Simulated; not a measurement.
BaCd2As2 in 3 trial structures

BaCd2As2 was placed in 3 structures, borrowed from other compounds or built from prototypes, and relaxed with PBEsol and then r2SCAN+rVV10, symmetry kept. Energies are static, from a final single point; gaps are the least over its mesh and special points. The cells were built from prototypes, so some may not be known phases; spin polarisation is off.

```json
{"start": "CaGa2P2 type (No. 194)", "ends in": "P6_3/mmc", "volume (Å³/atom)": "29.93", "energy, r2SCAN+rVV10 (meV/atom)": "26", "gap, r2SCAN+rVV10 (eV)": "0.25", "shaken (PBEsol)": "not tested"}
{"start": "BaCu2O2 type (No. 141)", "ends in": "I4_1/amd", "volume (Å³/atom)": "31.43", "energy, r2SCAN+rVV10 (meV/atom)": "0", "gap, r2SCAN+rVV10 (eV)": "0.66", "shaken (PBEsol)": "not tested"}
{"start": "CaBe2N2 type (No. 140)", "ends in": "I4/mcm", "volume (Å³/atom)": "28.67", "energy, r2SCAN+rVV10 (meV/atom)": "117", "gap, r2SCAN+rVV10 (eV)": "0.35", "shaken (PBEsol)": "not tested"}
```
Energies count from the lowest cell; the last column tells what a randomly displaced small cell does when relaxed without symmetry, which tests only the distortions that fit it.

Of the symmetric cells the lowest is the one started from BaCu2O2 type (No. 141), which ends in I4_1/amd (No. 141), 26 meV an atom below the next (CaGa2P2 type (No. 194)). Other structures, not tried here, could lie lower.

The cells in order of energy (the first three):
- BaCu2O2 type (No. 141): I4_1/amd, 31.43 Å³ an atom. Ba has 6 As at 3.28–3.39 Å; Cd has 2 As at 2.51 Å; As has 2 Cd at 2.51 Å and 3 Ba at 3.28–3.39 Å.
- CaGa2P2 type (No. 194): P6_3/mmc, 29.93 Å³ an atom. Ba has 6 As at 3.34 Å; Cd has 3 As at 2.65 Å; As has 3 Cd at 2.65 Å and 3 Ba at 3.34 Å.
- CaBe2N2 type (No. 140): I4/mcm, 28.67 Å³ an atom. Ba is surrounded by 8 As at 3.74 Å and 2 Ba at 3.85 Å and 8 Cd at 3.91 Å; Cd is surrounded by 3 As at 2.49–2.57 Å and 4 Ba at 3.91 Å; As is surrounded by 3 Cd at 2.49–2.57 Å and 4 Ba at 3.74 Å.

The lowest symmetric cell:
```
Ba Cd As
1.0
    -3.38877    3.38877    6.84281
     3.38877   -3.38877    6.84281
     3.38877    3.38877   -6.84281
Ba Cd As
2 4 4
Direct
  0.00000 0.00000 0.00000
  0.75000 0.25000 0.50000
  0.37500 0.62500 0.25000
  0.87500 0.62500 0.25000
  0.37500 0.12500 0.75000
  0.37500 0.62500 0.75000
  0.76070 0.76070 0.00000
  0.51070 0.01070 0.50000
  0.98930 0.48930 0.50000
  0.23930 0.23930 0.00000
```

Spin-orbit coupling is left out.

Wall-clock times with 10 atoms in the input: r2SCAN+rVV10 single point (3 runs), 56 to 85 s each; PBEsol relaxation (3 runs), 64 s to 5.3 min each; r2SCAN+rVV10 relaxation (3 runs), 85 s to 5.2 min each. They ran on 4 threads of Intel Xeon at 2.5 GHz (Skylake/Cascade Lake) or Intel Xeon at 2.7 GHz. Launch command: `dft run input.yaml --threads 4 --pin off --max-ram 4608MiB --backend cpu --events-out ev --progress --plain --runs-dir out`. The times give a sense of scale, and aren't a controlled comparison. The hosts were shared with other jobs. The program was a development build.
